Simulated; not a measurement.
**The graphene monolayer under a gate**

Wanted: Fermi level and gate voltage of the graphene monolayer as it is charged.

Method: plane-wave DFT, PBEsol-D3(BJ), built-in PAW.

### Step 1. Set-up

The cell holds 2 atoms: 2 C. Cell: a = 2.467 Å, b = 2.467 Å, c = 31.000 Å, α = 90.0°, β = 90.0°, γ = 120.0°. Vacuum lies along c.

As a file:

```cif
data_structure
_symmetry_space_group_name_H-M 'P 1'
_symmetry_Int_Tables_number 1
_cell_length_a 2.4670
_cell_length_b 2.4670
_cell_length_c 31.0000
_cell_angle_alpha 90.000
_cell_angle_beta 90.000
_cell_angle_gamma 120.000
_cell_volume 163.39
loop_
_atom_site_label
_atom_site_type_symbol
_atom_site_fract_x
_atom_site_fract_y
_atom_site_fract_z
_atom_site_occupancy
C1 C 0.66667 0.33333 0.50000 1
C2 C 0.33333 0.66667 0.50000 1
```

### Step 2. Relaxation

The starting cell is a guess, so the in-plane lattice and the atoms are relaxed first, with the slab cut off from its images along the normal.

Input file input.yaml:

```yaml
crystal:
  lattice:
    - [2.467, 0.0, 0.0]
    - [-1.2335, 2.1364846711, 0.0]
    - [0.0, 0.0, 31.0]
  atoms:
    - { symbol: C, position: [0.6666666667, 0.3333333333, 0.5] }
    - { symbol: C, position: [0.3333333333, 0.6666666667, 0.5] }
  periodic: [true, true, false]
kpoints:
  mp_grid: { grid: [18, 18, 1] }
hamiltonian:
  xc: pbesol
  dispersion: d3bj
scf:
  occupations: { method: fermi_dirac, width: 0.05 }
  convergence: { dr2_threshold: 1.0e-09 }
relax:
  f_tol: 0.004
  max_steps: 90
  cell: {}
output:
  write_potential: true
  write_density: true
  volumetric_format: npy
```

Run with:

```
$ dft run input.yaml --threads 4 --pin off --max-ram 6144MiB --backend cpu --events-out ev --progress --plain --runs-dir out
```

Numbers of over 12 decimals in the logs are rounded to 6 here.

The log of the run:

```text
Warning: relax.cell: scf.convergence.dr2_threshold = 1e-9 eV is looser than the 2e-10 eV advised for a relaxation that steers and ends on the stress (1e-10 eV for each atom of the cell: 2). What an SCF threshold leaves in a stress goes as its square root, and in the free energy as the threshold itself, and one threshold admits the most on a small cell: [figures from the program's tests cut] Set scf.convergence.dr2_threshold to 2e-10 eV or tighter. The threshold is an SCF's pass mark: one that does not reach it within its budget of iterations ends unconverged, or closes short of it on a stop that the run arms, and scf.convergence.dr2_threshold's page says what that costs each kind of run
Engine: dft, aarch64-unknown-linux-gnu
Pseudopotentials: kind: paw
Pseudopotential: C, paw, valence charge 4, recommended cutoff 420 eV (normal), C.paw
Functional definition: PBEsol
  exchange = pbesol_x
  correlation = pbesol_c
Crystal: 2 atoms, lattice volume = 163.392 Å³
Basis set: ecut = 420 eV, 3073 PW (Γ), exchange–correlation on 36×36×432 points (8 copies of the dense FFT grid, shifted against one another)
Bands: 8, of which v1, the nominal top of the filled ones, is band 4 counted from 1 (3 counted from 0)
Symmetry: 24 space group operations
Space group: P6/mmm (ITA 191), of the structure as read, at distance tolerance 5.5e-5 Å
k-points: 37 of 324
Non-local potential: C, projectors of the file, l = 0: 2, l = 1: 2, l = 2: 1
PAW form: soft (Blöchl's): semilocal exchange-correlation on the pseudo side does not see the compensation charge
PAW frozen core: C, regenerated for the run's functional, and the local potential with it (the file was generated under x = pbe(κ = 0.804, μ = 0.219515), c = pbe(β = 0.066725))
PAW one-centre angular grid: C, 110 points (default); XC on 64 Gauss nodes
Initial density: superposition of atomic densities (neutral atoms: chi_scale 0, normalization atom), corrected by the library's trained network
Initial wavefunctions: pseudopotential atomic-orbital guess
Functional: x = pbesol(κ = 0.804, μ = 0.123457), c = pbesol(β = 0.046)
SCF iter   1: F=—  HF=-493.468207 eV  |F-HF|=—  |Δ(HF+E_count)|=         —  Δρ=1.46e-3  dr2=1.78e-3  ethr=1.77e-3  ⟨swp⟩=8.5  Hψ=2980  notcnv=0
preconditioner: auto → LDOS  [metal: Δε(μ)=0.000 eV  Ē_g=16.174 eV  σ=0.050 eV  W_gap=0.00  n_scr=16 (ndim 8)  ℏωp=8.2 eV  f_vac=0.847  D(μ)=0.12/eV (n_scr^D=2)  β→1.0]
SCF iter   2: F=—  HF=-493.469709 eV  |F-HF|=—  |Δ(HF+E_count)|=   1.50e-3  Δρ=1.83e-4  dr2=3.27e-5  ethr=2.22e-5  ⟨swp⟩=4.6  Hψ=1155  notcnv=0
SCF iter   3: F=—  HF=-493.469714 eV  |F-HF|=—  |Δ(HF+E_count)|=   4.65e-6  Δρ=2.09e-5  dr2=1.92e-7  ethr=4.09e-7  ⟨swp⟩=2.8  Hψ=611  notcnv=0
SCF iter   4: F=—  HF=-493.469721 eV  |F-HF|=—  |Δ(HF+E_count)|=   7.64e-6  Δρ=2.33e-6  dr2=6.17e-9  ethr=2.40e-9  ⟨swp⟩=3.3  Hψ=568  notcnv=0
iter 5 did not close the SCF: its close was put off for the readings that it lacked (scf_convergence_deferred on its scf_iter line)
SCF iter   5: F=-493.469721 eV  HF=-493.469721 eV  |F-HF|=1.08e-8  |Δ(HF+E_count)|=   7.91e-9  Δρ=3.65e-7  dr2=2.08e-10  ethr=7.72e-11  ⟨swp⟩=2.8  Hψ=490  notcnv=0
SCF iter   6: F=-493.469721 eV  HF=-493.469721 eV  |F-HF|=1.50e-10  |Δ(HF+E_count)|=   1.07e-8  Δρ=4.40e-8  dr2=2.35e-12  ethr=2.60e-12  ⟨swp⟩=7.0  Hψ=1789  notcnv=0
SCF 1 converged in 6 iterations: F = -493.469721 eV  dr2 = 2.35e-12
  greatest PAW one-centre occupation: 0.670 electrons in one spin orbital (limit 2), on the C atom at site 1 (counted from 0), in its partial waves of l = 0
relax step   1: F+E_penalty+E_count = -493.46972146 eV  Δ(F+E_penalty+E_count) = +0.000e0 eV  max|allowed force component| = 5.366e-16 eV/Å  Δτ_max = 0.0000 Å  P = -1.464 N/m  Ω = 163.392 Å³  fix = [c, alpha, beta]  reactions: c -0.000 N/m  (6 SCF iters, accepted)
Crystal: 2 atoms, lattice volume = 162.694 Å³
Basis set: ecut = 420 eV, 3061 PW (Γ), exchange–correlation on 36×36×432 points (8 copies of the dense FFT grid, shifted against one another)
Initial density: handed on by an earlier stage of this run
Initial wavefunctions: those handed on with the density
iter 1 solved again at ethr=4.92e-6 eV; its pass at ethr=3.10e-3 eV (dr2=3.93e-4 eV) is discarded
SCF iter   1: F=—  HF=-493.471544 eV  |F-HF|=—  |Δ(HF+E_count)|=         —  Δρ=4.67e-4  dr2=3.90e-4  ethr=4.92e-6  ⟨swp⟩=2.6  Hψ=2126  notcnv=0
preconditioner: auto → LDOS  [metal: Δε(μ)=0.000 eV  Ē_g=16.270 eV  σ=0.050 eV  W_gap=0.00  n_scr=16 (ndim 8)  ℏωp=8.2 eV  f_vac=0.858  D(μ)=0.12/eV (n_scr^D=2)  β→1.0]
SCF iter   2: F=—  HF=-493.471383 eV  |F-HF|=—  |Δ(HF+E_count)|=   1.61e-4  Δρ=1.87e-4  dr2=5.89e-5  ethr=4.88e-6  ⟨swp⟩=2.6  Hψ=631  notcnv=0
SCF iter   3: F=—  HF=-493.471378 eV  |F-HF|=—  |Δ(HF+E_count)|=   5.28e-6  Δρ=7.39e-6  dr2=8.20e-8  ethr=7.37e-7  ⟨swp⟩=3.1  Hψ=684  notcnv=0
SCF iter   4: F=—  HF=-493.471385 eV  |F-HF|=—  |Δ(HF+E_count)|=   7.36e-6  Δρ=1.21e-6  dr2=3.30e-9  ethr=1.03e-9  ⟨swp⟩=3.2  Hψ=558  notcnv=0
SCF iter   5: F=-493.471385 eV  HF=-493.471385 eV  |F-HF|=2.10e-10  |Δ(HF+E_count)|=   2.03e-8  Δρ=2.67e-7  dr2=1.38e-10  ethr=1.25e-11  ⟨swp⟩=10.1  Hψ=1673  notcnv=0
SCF 2 converged in 5 iterations: F = -493.471385 eV  dr2 = 1.38e-10
  greatest PAW one-centre occupation: 0.672 electrons in one spin orbital (limit 2), on the C atom at site 1 (counted from 0), in its partial waves of l = 0
relax step   2: F+E_penalty+E_count = -493.47138548 eV  Δ(F+E_penalty+E_count) = -1.664e-3 eV  max|allowed force component| = 5.551e-16 eV/Å  Δτ_max = 0.0000 Å  P = -0.550 N/m  Ω = 162.694 Å³  energy of the carried Pulay correction = +2.461e-4 eV  fix = [c, alpha, beta]  reactions: c -0.000 N/m  (5 SCF iters, accepted)
Crystal: 2 atoms, lattice volume = 162.276 Å³
Basis set: ecut = 420 eV, 3049 PW (Γ), exchange–correlation on 36×36×432 points (8 copies of the dense FFT grid, shifted against one another)
iter 1 solved again at ethr=1.79e-6 eV; its pass at ethr=3.10e-3 eV (dr2=1.43e-4 eV) is discarded
SCF iter   1: F=—  HF=-493.471812 eV  |F-HF|=—  |Δ(HF+E_count)|=         —  Δρ=2.82e-4  dr2=1.42e-4  ethr=1.79e-6  ⟨swp⟩=2.5  Hψ=2098  notcnv=0
preconditioner: auto → LDOS  [metal: Δε(μ)=0.000 eV  Ē_g=16.275 eV  σ=0.050 eV  W_gap=0.00  n_scr=16 (ndim 8)  ℏωp=8.2 eV  f_vac=0.859  D(μ)=0.12/eV (n_scr^D=2)  β→1.0]
SCF iter   2: F=—  HF=-493.471750 eV  |F-HF|=—  |Δ(HF+E_count)|=   6.14e-5  Δρ=1.13e-4  dr2=2.13e-5  ethr=1.77e-6  ⟨swp⟩=2.4  Hψ=607  notcnv=0
SCF iter   3: F=—  HF=-493.471755 eV  |F-HF|=—  |Δ(HF+E_count)|=   4.73e-6  Δρ=4.44e-6  dr2=2.92e-8  ethr=2.66e-7  ⟨swp⟩=2.9  Hψ=631  notcnv=0
SCF iter   4: F=—  HF=-493.471762 eV  |F-HF|=—  |Δ(HF+E_count)|=   7.47e-6  Δρ=6.53e-7  dr2=1.03e-9  ethr=1.25e-11  ⟨swp⟩=11.5  Hψ=1872  notcnv=0
SCF iter   5: F=-493.471762 eV  HF=-493.471762 eV  |F-HF|=7.58e-11  |Δ(HF+E_count)|=   1.01e-8  Δρ=1.59e-7  dr2=6.04e-11  ethr=1.25e-11  ⟨swp⟩=8.8  Hψ=1499  notcnv=0
SCF 3 converged in 5 iterations: F = -493.471762 eV  dr2 = 6.04e-11
relax step   3: F+E_penalty+E_count = -493.47176246 eV  Δ(F+E_penalty+E_count) = -3.770e-4 eV  max|allowed force component| = 2.405e-16 eV/Å  Δτ_max = 0.0000 Å  P = +0.007 N/m  Ω = 162.276 Å³  energy of the carried Pulay correction = +3.940e-4 eV  fix = [c, alpha, beta]  reactions: c +0.000 N/m  (5 SCF iters, accepted)
Initial wavefunctions: pseudopotential atomic-orbital guess (no wavefunctions were taken with the density)
iter 1 solved again at ethr=4.09e-7 eV; its pass at ethr=3.10e-3 eV (dr2=3.27e-5 eV) is discarded
SCF iter   1: F=—  HF=-493.471367 eV  |F-HF|=—  |Δ(HF+E_count)|=         —  Δρ=1.32e-5  dr2=3.75e-8  ethr=4.09e-7  ⟨swp⟩=5.0  Hψ=4264  notcnv=0
eigensolver tolerance schedule: the retry pair's looser diagonalisation over-reported the residual by 872.65 of it (diagonalisation noise at 0.13 of the residual, at the tolerance the schedule requests for it); recorded, not acted on — ethr = c·dr2/N_el stays at c = 1.0e-1
preconditioner: auto → LDOS  [metal: Δε(μ)=0.000 eV  Ē_g=16.252 eV  σ=0.050 eV  W_gap=0.00  n_scr=16 (ndim 8)  ℏωp=8.2 eV  f_vac=0.859  D(μ)=0.12/eV (n_scr^D=2)  β→1.0]
SCF iter   2: F=—  HF=-493.471377 eV  |F-HF|=—  |Δ(HF+E_count)|=   1.03e-5  Δρ=8.74e-7  dr2=8.01e-10  ethr=1.25e-11  ⟨swp⟩=15.0  Hψ=3147  notcnv=0
SCF iter   3: F=-493.471377 eV  HF=-493.471377 eV  |F-HF|=1.04e-9  |Δ(HF+E_count)|=   5.36e-9  Δρ=1.96e-7  dr2=5.94e-11  ethr=1.00e-11  ⟨swp⟩=8.1  Hψ=2094  notcnv=0
SCF 4 converged in 3 iterations: F = -493.471377 eV  dr2 = 5.94e-11
relax step   4: F+E_penalty+E_count = -493.47137715 eV  Δ(F+E_penalty+E_count) = +3.853e-4 eV  max|allowed force component| = 2.220e-16 eV/Å  Δτ_max = 0.0000 Å  P = -0.006 N/m  Ω = 162.276 Å³  fix = [c, alpha, beta]  reactions: c -0.000 N/m  stress off target by 5.91e-3 N/m on what of the cell is left free  SCF on the basis re-selected at this cell (its energy is not comparable with the rows above)  (3 SCF iters)
basis re-selected at this cell: Δ(F+E_penalty+E_count) = +3.853e-4 eV, ΔP = -0.013 N/m vs the last step (what re-selecting the basis moved, of the pressure what is left beyond the Pulay correction that the steps carried, after the strain that the cell walked since its last selection, with what the two solves' SCF thresholds leave and, on support functions, any second-order correction that the steps lacked; it is no m [...]
WARN: The output density's exchange-correlation potential varies sharply where the density is thin. Do not read a vacuum level from v_tot or v_xc, or from such a field of the output density. On a cell that repeats whose density bears no net charge and no dipole along the vacuum's axis use v_es (v_loc + v_h of the components); under efield.dipole_correction with no amplitude use v_es + v_field, which holds any externa [...]
SCF converged after 3 iterations
Free energy (F): -493.471377 eV
Harris-Foulkes:  -493.471377 eV  (|F-HF|=1.04e-9)
Internal energy: -493.470521 eV  (E = F + TS)
E sigma→0 (E₀):  -493.470949 eV
Entropy (-TS):   -0.000856 eV (-0.428 meV/atom)
Fermi energy:    -4.306583 eV
--- Per-component energies (eV) ---
  E_band       = -107.751138
  E_kinetic    = 181.668695
  E_local      = -8169.550859  (includes V_loc(G=0)·N_el)
  E_nonlocal   = 54.840017
  E_hartree    = 3978.715506
  E_xc         = -95.144255
  E_vxc        = -118.228356  (∫ρ·V_xc dr)
  E_paw        = -190.968611  (= ΣΔE_a)
  E_vpaw       = -13.911933  (= ΣTr[D̂ρ^β])
  E_aug_tail   = 0.000016  (compensation charges beyond the density's cutoff)
  E_ewald      = 3747.024931
  E_disp       = -0.098163  (pairwise vdW)
  E_core_change = 0.042201  (= ΣΔE_core)
  E_smearing   = -0.000856  (= −TS)
  E_closure    = 0.000000  (closes the sum)
  Σ components = -493.471377   (vs F -493.471377, Δ=0.00e0)
--- Forces (eV/Å), atoms counted from 1 ---
  atom   1  C      0.00000000     0.00000000     0.00000000
  atom   2  C      0.00000000    -0.00000000    -0.00000000
  max |Σ_I F_I| component: 2.22e-16 eV/Å
--- 2D stress c σ (N/m, compression-positive) ---
       -0.005915      -0.000000       0.000000
       -0.000000      -0.005915       0.000000
        0.000000       0.000000      -0.000000
  P = ½ c Tr σ = -0.0059 N/m
--- Band table (eV; the first three rows and the last of 37) ---
  k-point 0: bands = ["-23.8621", "-12.0178", "-7.3109", "-7.3109", "-0.9292", "-0.1726", "0.2200", "0.3551"]
  k-point 1: bands = ["-23.7889", "-11.9296", "-7.6096", "-7.4703", "-0.8298", "-0.0714", "0.3222", "0.4570"]
  k-point 2: bands = ["-23.5693", "-11.6662", "-8.4307", "-7.8934", "-0.5317", "0.2321", "0.6286", "0.7626"]
  k-point 36: bands = ["-16.8715", "-16.8715", "-14.9822", "-4.3066", "-4.3066", "6.2114", "8.6851", "8.6851"]
  the weakly bound empty levels are not read free of the cell's end (no_gap_told)
--- Relaxed structure (3 steps of the walk, 3 accepted, 1 SCFs on fresh bases) ---
  F+E_penalty+E_count = -493.47137715 eV   max|allowed force component| = 2.220e-16 eV/Å   (the final SCF, on the basis selected at the relaxed cell)
  cell:  # Å, volume = 162.2755 Å³
    - [2.458557, 0, 0]
    - [-1.229279, 2.129173, 0]
    - [0, 0, 31.0]
  atoms:
    - { symbol: C, position: [0.666667, 0.333333, 0.500000] }
    - { symbol: C, position: [0.333333, 0.666667, 0.500000] }
```

It took 2.9 s on 4 threads of Arm Neoverse V1, shared host; peak memory 0.43 GiB; 10 s of CPU time.

The steps of the relaxation:

```csv
step,energy less that of the first step (eV),largest force component (eV/Å),volume (Å³)
1,0.0000,0.0000,163.39
2,-0.0017,0.0000,162.69
3,-0.0020,0.0000,162.28
4*,-0.0017,0.0000,162.28
```

Relaxation steps marked * repeat the geometry before them on a plane-wave basis chosen anew for their cell, so energy and pressure can jump there.

Forces are held to the 24 operations that the run works with; a distortion that breaks them can't arise in this run.

```csv
cell as run,before,after,change
a (Å),2.467,2.459,-0.3 %
b (Å),2.467,2.459,-0.3 %
```

The relaxed structure:

```xyz
2
Lattice="2.4586 0.0000 0.0000 -1.2293 2.1292 0.0000 0.0000 0.0000 31.0000" Properties=species:S:1:pos:R:3
C     1.2293    0.7097   15.5000
C     0.0000    1.4194   15.5000
```

This step gave:

```
energy at zero smearing : -493.4709 eV
```

The lattice constant a goes from 2.467 to 2.459 Å.

[end of part 1 of 4]

[Logs are printed without paths, hosts, clocks, repeated set-up lines and the standing remarks that a program may print on its own settings, such as how far it seeks lower states.]

[Hosts, paths, dates, database ids (printed as entryN), source tags and the programs' standing remarks are cut or masked in the printed files.]

[Maps of the electrostatic potential energy from the program leave out the sawtooth potential of an applied field or a dipole correction, so their vacuum need not be flat; planar profiles and work functions include it.]
